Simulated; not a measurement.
# YbZn (CsCl type): zero-pressure volume and bulk modulus with LDA

An exercise on one series of results from a longer session: the logs are not shown, and one member is left open.

Method: DFT LDA, scalar-relativistic, plane waves, PAW.

**The starting structure**

Symmetry: Pm-3m, No. 221, cubic system. The conventional cell has a = 3.629 Å, b = 3.629 Å, c = 3.629 Å, α = 90.00°, β = 90.00°, γ = 90.00°. Yb (site symmetry m-3m) has 8 Zn at 3.14 Å as nearest neighbours. Zn (site symmetry m-3m) has 8 Yb at 3.14 Å as nearest neighbours.

As a file:

```
Yb Zn
1.0
     3.62900    0.00000    0.00000
     0.00000    3.62900    0.00000
     0.00000    0.00000    3.62900
Yb Zn
1 1
Direct
  0.00000 0.00000 0.00000
  0.50000 0.50000 0.50000
```

An earlier run on this cell at PBE gave -1.42 GPa at 23.896 Å³/atom (8×8×8 mesh), a metal on this mesh.

The first run:

The input, input.yaml:

```yaml
crystal:
  lattice:
    - [3.6289993118, 0.0, 0.0]
    - [0.0, 3.6289993118, 0.0]
    - [0.0, 0.0, 3.6289993118]
  atoms:
    - { symbol: Yb, position: [0.0, 0.0, 0.0] }
    - { symbol: Zn, position: [0.5, 0.5, 0.5] }
basis:
  ecutwfc: 420
  ecutrho_ratio: 4
kpoints:
  mp_grid: { grid: [8, 8, 8] }
hamiltonian:
  xc: lda
scf:
  occupations: { method: gaussian, width: 0.05 }
output:
  forces: true
  stress: true
  eigenvalues: true
```

The run is started by

```console
> dft run input.yaml --threads 4 --pin off --max-ram 6144MiB --backend cpu --events-out ev --progress --plain --runs-dir out
```

Among the steps run: At the given cell; Stepping to 22.856 Å³/atom; Stepping to 20.571 Å³/atom; Stepping to 20.379 Å³/atom; Volume × 0.98 of the new zero; Volume × 1.02 of the new zero; Volume × 0.96 of the new zero; Volume × 1.04 of the new zero.

One of the session's tables, all rows but one given; the rest of the session is left out.

It belongs to the step «Energy and pressure against volume». 

| volume (Å³/atom) | energy (meV/atom) | pressure (GPa) |
| --- | --- | --- |
| 19.564 | 6.46 | 2.65 |
| 19.971 | ? | ? |
| 20.379 | 0.00 | 0.01 |
| 20.787 | 1.45 | -1.11 |
| 21.194 | 5.58 | -2.11 |

Estimate the missing values for volume (Å³/atom) = 19.971.

Worked estimate for «energy (meV/atom)». A straight line through the neighbours (19.564, 6.46) and (20.379, 0.00) gives 6.46 + (0.00 − 6.46) × (19.971 − 19.564) / (20.379 − 19.564) = 3.23; a parabola fitted to 3 rows on both sides gives 1.68.

**Answer.** energy (meV/atom): 1.56; pressure (GPa): 1.25. In «energy (meV/atom)» the line misses by +1.67 and the parabola by +0.12.

Wall times with 2 atoms in the input, where recorded: LDA single point (8 runs), 1.2 to 1.8 s each; PBE single point, 2 s. They ran on 4 threads of Arm Neoverse N1. Each time covers all that its run computed. The hosts were shared, and the program was a development build.
